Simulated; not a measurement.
**O started in the widest void in wurtzite GaN, 97 atoms, charge 0**

All numbers come from an electronic-structure code (PAW, plane waves, no spin–orbit coupling) at the single k point (¼, ¼, ¼) without its symmetry partners. The atoms were relaxed with PBEsol in a fixed cell; other functionals are single points on those atoms unless said otherwise. The valence top and gap of the host come from its small cell on a dense mesh, with the band extrema sought between the mesh points, lined up by the mean potential, PBEsol gap 1.87 eV, r²SCAN gap 2.35 eV.

Relaxed structure:

```
Ga N O
1.0
     9.54824    0.00000    0.00000
     0.00000   11.02535    0.00000
     0.00000    0.00000   10.37124
Ga N O
48 48 1
Direct
  0.16711 0.08396 0.25056
  0.16778 0.08430 0.74933
  0.00084 0.33428 0.25110
  0.00174 0.33404 0.74882
  0.50146 0.08361 0.25055
  0.50183 0.08508 0.74895
  0.33085 0.33250 0.24198
  0.32428 0.33159 0.75884
  0.16648 0.58481 0.25072
  0.16709 0.58441 0.74907
  0.00094 0.83393 0.24988
  0.00115 0.83343 0.74978
  0.83520 0.08338 0.25045
  0.83662 0.08162 0.74935
  0.67318 0.33115 0.23684
  0.67894 0.32821 0.75790
  0.50032 0.58812 0.24206
  0.49774 0.59415 0.75844
  0.33358 0.83542 0.25038
  0.33304 0.83652 0.74937
  0.83441 0.58432 0.25052
  0.83313 0.58382 0.74890
  0.66792 0.83490 0.25049
  0.66757 0.83479 0.74923
  0.00115 0.16754 0.49960
  0.00152 0.16765 0.99977
  0.33512 0.16925 0.49940
  0.33423 0.16517 0.00072
  0.16768 0.41769 0.49888
  0.16534 0.41863 0.00133
  0.99996 0.66731 0.50006
  0.00054 0.66752 0.99957
  0.66849 0.16969 0.49906
  0.66910 0.16351 0.99928
  0.50332 0.41646 0.45375
  0.50168 0.41741 0.99579
  0.33369 0.66818 0.49905
  0.33121 0.66975 0.00110
  0.16725 0.91795 0.49966
  0.16700 0.91790 0.99986
  0.83172 0.41619 0.49909
  0.83786 0.41863 0.99928
  0.66590 0.66666 0.49941
  0.66926 0.66921 0.00064
  0.50104 0.91825 0.49990
  0.50089 0.91741 0.99959
  0.83440 0.91708 0.49957
  0.83507 0.91706 0.99997
  0.00114 0.16791 0.18819
  0.00163 0.16729 0.68778
  0.33443 0.16493 0.18786
  0.33469 0.16918 0.68807
  0.16542 0.41900 0.18813
  0.16653 0.41788 0.68707
  0.00053 0.66769 0.18801
  0.00011 0.66729 0.68792
  0.66834 0.16302 0.18548
  0.67098 0.16490 0.68877
  0.50135 0.41762 0.18723
  0.49058 0.42337 0.73819
  0.33114 0.66943 0.18803
  0.33220 0.67042 0.68745
  0.16697 0.91787 0.18810
  0.16656 0.91836 0.68772
  0.83826 0.41948 0.18546
  0.83661 0.41714 0.68859
  0.66973 0.66899 0.18781
  0.66552 0.66730 0.68797
  0.50089 0.91713 0.18811
  0.50071 0.91817 0.68797
  0.83480 0.91716 0.18815
  0.83498 0.91584 0.68758
  0.16817 0.08457 0.43852
  0.16741 0.08389 0.93754
  0.00087 0.33435 0.43882
  0.00194 0.33370 0.93681
  0.50148 0.08515 0.43881
  0.50085 0.08378 0.93696
  0.32993 0.33316 0.43045
  0.33038 0.33265 0.94590
  0.16694 0.58454 0.43864
  0.16699 0.58436 0.93737
  0.00097 0.83378 0.43797
  0.00117 0.83375 0.93798
  0.83481 0.08342 0.43844
  0.83642 0.08276 0.93731
  0.67635 0.32960 0.42086
  0.67212 0.33150 0.94535
  0.49924 0.58825 0.43083
  0.49967 0.58846 0.94567
  0.33405 0.83515 0.43830
  0.33352 0.83539 0.93763
  0.83302 0.58367 0.43881
  0.83386 0.58469 0.93693
  0.66721 0.83408 0.43857
  0.66790 0.83501 0.93754
  0.55788 0.38794 0.61882
```

Chemical potentials μ are those of reference phases of the elements at zero temperature by the same functional (the usual solids, diamond for C, grey Sn, and the molecules H2, N2, O2, F2, Cl2, Br2 and S8).

```tsv
functional	E(defect) − E(host) − Σ nμ + q·E_VBM (eV)	monopole (eV)	alignment (eV)	formation energy at E_F = VBM (eV)	moment (μB)	wall time, shared host
PBEsol	1.66	0.00	0.00	1.66	0 (no spin)	83 s on NVIDIA H100 (relaxation)
r²SCAN	1.84	0.00	0.00	1.84	0 (no spin)	20 s on NVIDIA H100
```

r²SCAN one-electron levels near the gap (the ten most localised at most), from the host's valence top:

```tsv
level (eV)	spin	filling	atoms sharing it	element of the atom with most weight
-0.25	both	2.00	62.3	spread
-0.15	both	2.00	60.3	spread
-0.01	both	2.00	8.1	O
0.22	both	2.00	5.2	N
```

All elements are taken at their own reference at once; growth conditions shift these energies, within the limits that competing phases set.

One k point and a cell of this size can leave errors of several tenths of an eV in such numbers.
